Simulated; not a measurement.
Phonon spectrum of LiBH$_{4}$

Computed with an electronic-structure code, DFT PBE, scalar-relativistic, plane waves, PAW. Settings: 420 eV plane-wave cutoff, Γ-centred 4×6×4 mesh, fixed occupations. No spin polarisation. Phonons by linear response, acoustic sum rule imposed.

Relaxed structure:
```
Li B H
1.0
     7.49891    0.00000    0.00000
     0.00000    4.39000    0.00000
     0.00000    0.00000    6.50118
Li B H
4 4 16
Direct
  0.65411 0.25000 0.11129
  0.84589 0.75000 0.61129
  0.15411 0.25000 0.38871
  0.34589 0.75000 0.88871
  0.32079 0.25000 0.08609
  0.17921 0.75000 0.58609
  0.82079 0.25000 0.41391
  0.67921 0.75000 0.91391
  0.41334 0.25000 0.24195
  0.72382 0.47459 0.41075
  0.58719 0.75000 0.06936
  0.77618 0.97459 0.91075
  0.08666 0.75000 0.74195
  0.72382 0.02541 0.41075
  0.91281 0.25000 0.56936
  0.77618 0.52541 0.91075
  0.22382 0.02541 0.08925
  0.27618 0.52541 0.58925
  0.08719 0.75000 0.43064
  0.91334 0.25000 0.25805
  0.41281 0.25000 0.93064
  0.22382 0.47459 0.08925
  0.27618 0.97459 0.58925
  0.58666 0.75000 0.75805
```

The structure comes from a generated guess, relaxed at this level; another structure or a mixture of phases may lie lower. The q mesh is coarse, so values between its points are rough.

Force constants from linear response on a 1×2×1 q mesh.

Path: Γ–X–S–Y–Γ–Z–U–R–T–Z | X–U | Y–T | S–R. Only the points of the 1×2×1 mesh were computed; the rest is interpolation, which is rough on so few points. On the mesh no mode is imaginary. Distance along the path (Å⁻¹), then the branches (cm⁻¹, negative for imaginary; the LO field is included):
```
0.000  0 0 0 94 98 125 128 169 185 190 190 190 203 217 230 231 234 235 244 248 252 278 286 301 315 344 344 349 366 375 393 400 410 416 427 430 1056 1057 1059 1059 1060 1063 1064 1066 1218 1220 1225 1229 1248 1254 1257 1260 1284 1284 1289 1292 2324 2326 2327 2328 2369 2374 2374 2376 2377 2384 2386 2392 2401 2410 2420 2420
0.105  18 20 21 92 99 125 128 164 185 188 191 194 201 216 230 231 234 235 247 248 251 277 288 301 315 342 345 350 367 375 390 403 410 415 427 428 1056 1057 1059 1059 1060 1063 1064 1066 1218 1220 1225 1229 1249 1254 1257 1259 1284 1284 1289 1292 2324 2326 2327 2328 2369 2374 2374 2377 2377 2382 2387 2392 2401 2409 2420 2420
0.209  35 40 44 86 98 124 126 150 186 188 191 196 198 213 232 232 234 237 246 248 256 275 292 300 317 338 348 355 368 376 388 408 409 412 424 425 1056 1057 1059 1059 1060 1064 1064 1066 1218 1220 1226 1228 1249 1253 1257 1259 1283 1284 1290 1291 2324 2326 2327 2328 2370 2374 2374 2377 2377 2380 2388 2392 2402 2408 2420 2420
0.314  51 57 65 77 97 124 125 130 187 190 192 192 201 209 233 234 235 239 244 244 264 272 296 300 320 332 353 362 364 374 393 406 409 414 419 422 1056 1056 1059 1059 1061 1063 1065 1066 1218 1219 1226 1228 1250 1252 1258 1259 1283 1284 1290 1291 2325 2326 2327 2327 2372 2374 2374 2377 2377 2377 2390 2391 2404 2407 2420 2420
0.419  65 65 69 69 108 108 124 124 189 189 191 191 205 205 234 234 240 240 242 242 269 269 299 299 325 325 358 358 369 369 400 400 413 413 418 418 1056 1056 1059 1059 1062 1062 1066 1066 1219 1219 1227 1227 1251 1251 1258 1258 1284 1284 1291 1291 2325 2325 2327 2327 2374 2374 2374 2374 2377 2377 2390 2390 2406 2406 2420 2420
0.598  64 64 88 88 116 116 146 146 178 178 202 202 216 216 229 229 240 240 246 246 270 270 298 298 320 320 361 361 375 375 390 390 415 415 419 419 1057 1057 1058 1058 1062 1062 1065 1065 1218 1218 1225 1225 1252 1252 1258 1258 1283 1283 1290 1290 2325 2325 2327 2327 2373 2373 2376 2376 2382 2382 2390 2390 2405 2405 2418 2418
0.777  81 81 107 107 148 148 165 165 179 179 210 210 217 217 235 235 243 243 257 257 271 271 294 294 313 313 365 365 373 373 393 393 412 412 425 425 1055 1055 1059 1059 1060 1060 1064 1064 1217 1217 1222 1222 1254 1254 1259 1259 1283 1283 1289 1289 2324 2324 2326 2326 2372 2372 2376 2376 2389 2389 2391 2391 2405 2405 2414 2414
0.956  108 108 130 130 151 151 173 173 190 190 198 198 225 225 243 243 253 253 267 267 272 272 284 284 319 319 351 351 380 380 396 396 417 417 428 428 1054 1054 1056 1056 1061 1061 1063 1063 1217 1217 1219 1219 1255 1255 1258 1258 1284 1284 1287 1287 2324 2324 2325 2325 2373 2373 2376 2376 2394 2394 2396 2396 2404 2404 2410 2410
1.135  131 131 131 131 159 159 159 159 194 194 194 194 237 237 237 237 265 265 265 265 277 277 277 277 334 334 334 334 389 389 389 389 425 425 425 425 1054 1054 1054 1054 1062 1062 1062 1062 1217 1217 1217 1217 1257 1257 1257 1257 1286 1286 1286 1286 2324 2324 2324 2324 2374 2374 2374 2374 2396 2396 2396 2396 2406 2406 2406 2406
1.239  128 128 130 130 156 156 166 166 193 193 195 195 232 232 238 238 258 258 265 265 280 280 284 284 330 330 337 337 387 387 391 391 425 425 426 426 1054 1054 1055 1055 1062 1062 1062 1062 1217 1217 1217 1217 1257 1257 1257 1257 1285 1285 1286 1286 2324 2324 2324 2324 2372 2372 2376 2376 2396 2396 2396 2396 2405 2405 2407 2407
1.344  125 125 126 126 159 159 174 174 193 193 196 196 224 224 237 237 252 252 262 262 288 288 291 291 326 326 339 339 386 386 393 393 425 425 426 426 1053 1053 1055 1055 1062 1062 1063 1063 1216 1216 1217 1217 1257 1257 1258 1258 1285 1285 1286 1286 2324 2324 2325 2325 2371 2371 2377 2377 2396 2396 2397 2397 2404 2404 2408 2408
1.449  123 123 123 123 161 161 180 180 195 195 197 197 216 216 233 233 250 250 260 260 294 294 296 296 322 322 340 340 385 385 394 394 425 425 426 426 1053 1053 1055 1055 1062 1062 1063 1063 1216 1216 1217 1217 1257 1257 1258 1258 1285 1285 1286 1286 2324 2324 2325 2325 2370 2370 2378 2378 2396 2396 2397 2397 2404 2404 2409 2409
1.554  121 121 122 122 162 162 182 182 196 196 198 198 212 212 231 231 249 249 259 259 296 296 298 298 320 320 340 340 384 384 395 395 425 425 426 426 1053 1053 1056 1056 1062 1062 1063 1063 1216 1216 1217 1217 1256 1256 1258 1258 1285 1285 1287 1287 2324 2324 2325 2325 2370 2370 2378 2378 2396 2396 2397 2397 2404 2404 2409 2409
1.732  83 96 135 148 154 159 164 180 196 198 201 212 213 215 220 232 248 251 252 260 290 291 294 298 316 327 338 344 371 393 394 396 415 417 428 432 1053 1054 1055 1058 1061 1061 1062 1064 1216 1217 1218 1219 1254 1257 1258 1259 1284 1285 1287 1288 2323 2325 2325 2325 2369 2371 2377 2379 2391 2393 2396 2401 2403 2408 2408 2409
1.911  44 62 116 124 140 152 170 180 182 188 205 209 221 224 225 225 238 248 254 254 283 284 286 299 321 324 338 353 358 392 392 397 399 419 423 433 1055 1056 1056 1059 1060 1062 1063 1065 1216 1218 1220 1221 1252 1255 1259 1259 1283 1284 1288 1290 2323 2326 2326 2326 2368 2373 2376 2379 2386 2389 2392 2402 2403 2408 2409 2414
2.090  14 27 63 106 112 138 145 173 178 194 194 202 225 228 230 233 233 243 248 248 279 283 284 300 312 332 341 349 362 382 390 392 399 415 425 431 1057 1058 1058 1059 1060 1062 1065 1065 1217 1219 1223 1224 1250 1254 1259 1259 1283 1284 1289 1291 2324 2326 2327 2327 2369 2375 2376 2376 2384 2385 2388 2401 2403 2409 2409 2419
2.269  0 0 0 94 98 125 128 169 185 190 190 203 217 230 231 234 235 235 248 252 278 282 286 301 305 338 344 345 366 375 389 393 400 410 427 430 1057 1059 1059 1060 1060 1062 1064 1066 1218 1220 1224 1225 1248 1254 1259 1260 1283 1284 1289 1292 2324 2326 2327 2328 2369 2374 2376 2377 2383 2384 2386 2401 2402 2409 2410 2420
2.329  10 14 21 93 100 125 128 169 184 190 190 190 206 217 229 231 234 234 235 248 252 275 285 301 338 344 345 349 365 374 375 400 410 420 428 430 1056 1057 1059 1059 1060 1061 1064 1066 1218 1224 1225 1226 1249 1254 1257 1260 1283 1284 1289 1292 2324 2326 2327 2328 2369 2374 2375 2376 2377 2382 2386 2389 2409 2409 2414 2420
2.450  29 42 62 90 111 125 128 156 179 189 190 194 219 219 225 226 233 234 235 246 249 271 293 301 337 342 349 351 364 372 373 404 412 413 428 428 1056 1056 1060 1060 1060 1061 1064 1066 1218 1223 1225 1226 1249 1254 1256 1259 1283 1284 1290 1291 2324 2326 2327 2328 2370 2374 2375 2376 2377 2380 2387 2389 2409 2409 2414 2420
2.571  47 69 84 100 125 127 128 139 168 189 189 199 205 221 222 232 235 236 237 244 245 270 299 302 335 339 353 355 367 368 369 403 409 415 426 426 1056 1056 1060 1060 1061 1062 1063 1065 1219 1222 1226 1226 1250 1255 1255 1258 1283 1283 1290 1291 2324 2325 2327 2328 2371 2375 2375 2376 2376 2378 2388 2389 2409 2409 2416 2420
2.692  62 75 94 115 126 126 135 152 154 179 189 189 206 214 226 229 238 239 241 242 252 264 301 302 334 336 357 360 362 365 379 391 416 418 422 422 1056 1056 1060 1060 1062 1063 1063 1064 1220 1221 1226 1226 1252 1254 1256 1257 1283 1283 1291 1291 2324 2325 2327 2328 2373 2375 2375 2376 2376 2376 2388 2389 2409 2409 2417 2418
2.805  69 69 105 105 126 126 145 145 166 166 189 189 210 210 228 228 240 240 240 240 258 258 302 302 336 336 359 359 362 362 385 385 419 419 420 420 1056 1056 1060 1060 1062 1062 1063 1063 1221 1221 1226 1226 1253 1253 1257 1257 1283 1283 1291 1291 2325 2325 2327 2327 2374 2374 2375 2375 2376 2376 2388 2388 2409 2409 2418 2418
2.909  70 70 103 103 125 125 145 145 169 169 190 190 211 211 227 227 238 238 240 240 254 254 301 301 342 342 358 358 365 365 384 384 417 417 418 418 1056 1056 1060 1060 1062 1062 1064 1064 1221 1221 1225 1225 1253 1253 1256 1256 1283 1283 1291 1291 2325 2325 2327 2327 2374 2374 2375 2375 2376 2376 2388 2388 2410 2410 2417 2417
3.014  70 70 101 101 125 125 147 147 174 174 191 191 213 213 226 226 233 233 240 240 251 251 302 302 349 349 357 357 368 368 384 384 414 414 414 414 1056 1056 1060 1060 1062 1062 1064 1064 1222 1222 1225 1225 1254 1254 1256 1256 1283 1283 1291 1291 2325 2325 2327 2327 2375 2375 2375 2375 2376 2376 2388 2388 2411 2411 2417 2417
3.119  71 71 99 99 124 124 148 148 178 178 192 192 214 214 225 225 227 227 240 240 251 251 302 302 353 353 356 356 372 372 385 385 411 411 412 412 1057 1057 1060 1060 1062 1062 1065 1065 1222 1222 1225 1225 1254 1254 1255 1255 1283 1283 1290 1290 2325 2325 2327 2327 2374 2374 2375 2375 2377 2377 2387 2387 2412 2412 2416 2416
3.261  78 78 98 98 131 131 148 148 178 178 195 195 214 214 224 224 226 226 241 241 251 251 302 302 353 353 354 354 374 374 383 383 412 412 412 412 1057 1057 1059 1059 1062 1062 1064 1064 1222 1222 1224 1224 1254 1254 1255 1255 1283 1283 1290 1290 2325 2325 2326 2326 2374 2374 2375 2375 2379 2379 2387 2387 2412 2412 2416 2416
3.440  104 104 112 112 148 148 156 156 180 180 214 214 217 217 221 221 228 228 251 251 254 254 300 300 344 344 345 345 376 376 388 388 409 409 420 420 1057 1057 1058 1058 1062 1062 1063 1063 1220 1220 1222 1222 1255 1255 1256 1256 1283 1283 1290 1290 2325 2325 2326 2326 2372 2372 2376 2376 2386 2386 2388 2388 2410 2410 2414 2414
3.619  121 121 139 139 153 153 161 161 196 196 211 211 222 222 224 224 242 242 264 264 268 268 291 291 333 333 334 334 378 378 399 399 410 410 426 426 1056 1056 1057 1057 1062 1062 1062 1062 1218 1218 1219 1219 1256 1256 1257 1257 1284 1284 1288 1288 2324 2324 2325 2325 2372 2372 2377 2377 2390 2390 2392 2392 2408 2408 2412 2412
3.797  139 139 149 149 155 155 159 159 202 202 205 205 227 227 228 228 257 257 266 266 282 282 285 285 327 327 327 327 385 385 393 393 421 421 427 427 1055 1055 1055 1055 1061 1061 1061 1061 1217 1217 1217 1217 1257 1257 1258 1258 1285 1285 1286 1286 2324 2324 2324 2324 2373 2373 2375 2375 2393 2393 2396 2396 2407 2407 2409 2409
3.939  140 140 147 147 156 156 161 161 202 202 204 204 227 227 230 230 260 260 264 264 281 281 288 288 322 322 329 329 389 389 389 389 424 424 426 426 1055 1055 1055 1055 1061 1061 1062 1062 1217 1217 1217 1217 1257 1257 1258 1258 1285 1285 1286 1286 2324 2324 2324 2324 2374 2374 2375 2375 2395 2395 2395 2395 2407 2407 2408 2408
4.044  128 128 142 142 164 164 170 170 200 200 204 204 222 222 233 233 258 258 263 263 278 278 294 294 316 316 336 336 388 388 390 390 424 424 427 427 1055 1055 1055 1055 1060 1060 1062 1062 1216 1216 1217 1217 1257 1257 1258 1258 1285 1285 1286 1286 2323 2323 2324 2324 2372 2372 2377 2377 2394 2394 2395 2395 2406 2406 2409 2409
4.149  119 119 138 138 168 168 180 180 200 200 204 204 217 217 235 235 256 256 257 257 281 281 297 297 312 312 341 341 387 387 390 390 423 423 428 428 1054 1054 1055 1055 1060 1060 1062 1062 1216 1216 1217 1217 1257 1257 1258 1258 1285 1285 1287 1287 2323 2323 2325 2325 2370 2370 2378 2378 2395 2395 2396 2396 2405 2405 2410 2410
4.253  113 113 136 136 170 170 186 186 200 200 206 206 212 212 236 236 252 252 257 257 283 283 298 298 309 309 344 344 387 387 390 390 423 423 429 429 1054 1054 1055 1055 1060 1060 1063 1063 1216 1216 1217 1217 1257 1257 1258 1258 1284 1284 1287 1287 2323 2323 2325 2325 2370 2370 2378 2378 2395 2395 2396 2396 2404 2404 2410 2410
4.395  112 112 135 135 168 168 184 184 200 200 210 210 212 212 234 234 250 250 256 256 281 281 299 299 309 309 345 345 385 385 392 392 419 419 431 431 1054 1054 1055 1055 1060 1060 1063 1063 1216 1216 1218 1218 1257 1257 1258 1258 1284 1284 1287 1287 2323 2323 2325 2325 2370 2370 2378 2378 2393 2393 2396 2396 2405 2405 2410 2410
4.574  106 106 132 132 157 157 170 170 196 196 213 213 222 222 228 228 242 242 251 251 270 270 301 301 315 315 345 345 380 380 397 397 406 406 433 433 1056 1056 1056 1056 1060 1060 1063 1063 1218 1218 1219 1219 1256 1256 1258 1258 1283 1283 1289 1289 2324 2324 2326 2326 2369 2369 2378 2378 2389 2389 2394 2394 2408 2408 2411 2411
4.753  98 98 111 111 146 146 163 163 171 171 213 213 218 218 226 226 234 234 242 242 263 263 302 302 328 328 350 350 378 378 382 382 408 408 431 431 1056 1056 1059 1059 1061 1061 1063 1063 1219 1219 1222 1222 1255 1255 1257 1257 1283 1283 1290 1290 2324 2324 2327 2327 2370 2370 2377 2377 2384 2384 2390 2390 2409 2409 2414 2414
4.932  76 76 102 102 134 134 146 146 165 165 193 193 211 211 228 228 239 239 240 240 260 260 302 302 334 334 357 357 366 366 383 383 415 415 424 424 1056 1056 1060 1060 1062 1062 1063 1063 1221 1221 1225 1225 1253 1253 1257 1257 1283 1283 1291 1291 2325 2325 2327 2327 2372 2372 2376 2376 2378 2378 2389 2389 2409 2409 2417 2417
5.021  65 65 69 69 108 108 124 124 189 189 191 191 205 205 234 234 240 240 242 242 269 269 299 299 325 325 358 358 369 369 400 400 413 413 418 418 1056 1056 1059 1059 1062 1062 1066 1066 1219 1219 1227 1227 1251 1251 1258 1258 1284 1284 1291 1291 2325 2325 2327 2327 2374 2374 2374 2374 2377 2377 2390 2390 2406 2406 2420 2420
5.142  66 66 76 76 112 112 124 124 186 186 191 191 206 206 233 233 240 240 242 242 267 267 297 297 330 330 359 359 369 369 398 398 412 412 418 418 1056 1056 1059 1059 1062 1062 1065 1065 1219 1219 1227 1227 1251 1251 1258 1258 1283 1283 1291 1291 2325 2325 2327 2327 2374 2374 2375 2375 2377 2377 2390 2390 2406 2406 2420 2420
5.263  68 68 88 88 124 124 124 124 181 181 192 192 208 208 230 230 239 239 241 241 259 259 298 298 339 339 359 359 370 370 392 392 411 411 415 415 1056 1056 1059 1059 1062 1062 1065 1065 1220 1220 1226 1226 1252 1252 1257 1257 1283 1283 1291 1291 2325 2325 2327 2327 2374 2374 2375 2375 2377 2377 2388 2388 2409 2409 2418 2418
5.384  70 70 96 96 124 124 140 140 178 178 192 192 212 212 227 227 232 232 240 240 252 252 301 301 348 348 359 359 372 372 387 387 410 410 413 413 1057 1057 1059 1059 1062 1062 1065 1065 1221 1221 1225 1225 1253 1253 1256 1256 1283 1283 1290 1290 2325 2325 2327 2327 2374 2374 2375 2375 2377 2377 2387 2387 2411 2411 2417 2417
5.505  71 71 99 99 124 124 148 148 178 178 192 192 214 214 225 225 226 226 240 240 251 251 303 303 354 354 356 356 372 372 386 386 410 410 412 412 1057 1057 1060 1060 1061 1061 1065 1065 1222 1222 1225 1225 1254 1254 1255 1255 1283 1283 1290 1290 2325 2325 2326 2326 2374 2374 2375 2375 2377 2377 2387 2387 2412 2412 2416 2416
5.565  121 121 123 123 162 162 182 182 196 196 198 198 212 212 232 232 249 249 259 259 296 296 298 298 319 319 340 340 384 384 395 395 425 425 426 426 1053 1053 1056 1056 1062 1062 1063 1063 1216 1216 1217 1217 1256 1256 1258 1258 1285 1285 1287 1287 2324 2324 2325 2325 2370 2370 2378 2378 2396 2396 2397 2397 2404 2404 2409 2409
5.686  118 118 126 126 163 163 184 184 198 198 199 199 212 212 233 233 250 250 258 258 293 293 300 300 313 313 343 343 385 385 394 394 424 424 427 427 1053 1053 1056 1056 1061 1061 1063 1063 1216 1216 1217 1217 1257 1257 1258 1258 1285 1285 1287 1287 2324 2324 2325 2325 2370 2370 2378 2378 2396 2396 2397 2397 2404 2404 2410 2410
5.807  115 115 132 132 166 166 186 186 199 199 204 204 212 212 235 235 250 250 257 257 289 289 299 299 309 309 344 344 385 385 393 393 423 423 428 428 1054 1054 1055 1055 1060 1060 1063 1063 1216 1216 1217 1217 1257 1257 1258 1258 1285 1285 1287 1287 2323 2323 2325 2325 2370 2370 2378 2378 2395 2395 2397 2397 2404 2404 2410 2410
5.928  113 113 135 135 169 169 187 187 200 200 207 207 210 210 236 236 251 251 257 257 284 284 298 298 309 309 345 345 386 386 391 391 423 423 429 429 1054 1054 1055 1055 1060 1060 1063 1063 1216 1216 1217 1217 1257 1257 1258 1258 1284 1284 1287 1287 2323 2323 2325 2325 2370 2370 2378 2378 2395 2395 2396 2396 2404 2404 2410 2410
5.988  131 131 131 131 159 159 159 159 194 194 194 194 237 237 237 237 265 265 265 265 277 277 277 277 334 334 334 334 389 389 389 389 425 425 425 425 1054 1054 1054 1054 1062 1062 1062 1062 1217 1217 1217 1217 1257 1257 1257 1257 1286 1286 1286 1286 2324 2324 2324 2324 2374 2374 2374 2374 2396 2396 2396 2396 2406 2406 2406 2406
6.109  132 132 132 132 159 159 159 159 194 194 194 194 236 236 236 236 264 264 264 264 278 278 278 278 333 333 333 333 389 389 389 389 425 425 425 425 1054 1054 1054 1054 1062 1062 1062 1062 1217 1217 1217 1217 1257 1257 1257 1257 1286 1286 1286 1286 2324 2324 2324 2324 2374 2374 2374 2374 2396 2396 2396 2396 2407 2407 2407 2407
6.230  136 136 136 136 160 160 160 160 197 197 197 197 233 233 233 233 263 263 263 263 282 282 282 282 330 330 330 330 389 389 389 389 425 425 425 425 1055 1055 1055 1055 1062 1062 1062 1062 1217 1217 1217 1217 1257 1257 1257 1257 1286 1286 1286 1286 2324 2324 2324 2324 2374 2374 2374 2374 2395 2395 2395 2395 2407 2407 2407 2407
6.350  142 142 142 142 159 159 159 159 201 201 201 201 230 230 230 230 262 262 262 262 284 284 284 284 327 327 327 327 389 389 389 389 425 425 425 425 1055 1055 1055 1055 1061 1061 1061 1061 1217 1217 1217 1217 1257 1257 1257 1257 1286 1286 1286 1286 2324 2324 2324 2324 2374 2374 2374 2374 2395 2395 2395 2395 2408 2408 2408 2408
6.471  145 145 145 145 157 157 157 157 203 203 203 203 229 229 229 229 262 262 262 262 285 285 285 285 326 326 326 326 389 389 389 389 425 425 425 425 1055 1055 1055 1055 1061 1061 1061 1061 1217 1217 1217 1217 1257 1257 1257 1257 1286 1286 1286 1286 2324 2324 2324 2324 2374 2374 2374 2374 2395 2395 2395 2395 2408 2408 2408 2408
```

The PBE phonon run behind this needed 18 min on one thread of Intel Xeon Platinum 8175M (Skylake/Cascade Lake), with a peak memory of 1.8 GiB. Launch command: `dft run input.yaml --threads 1 --pin off --max-ram 2560MiB --backend cpu --events-out ev --progress --plain --runs-dir out`. The host was shared, and the program was a development build.
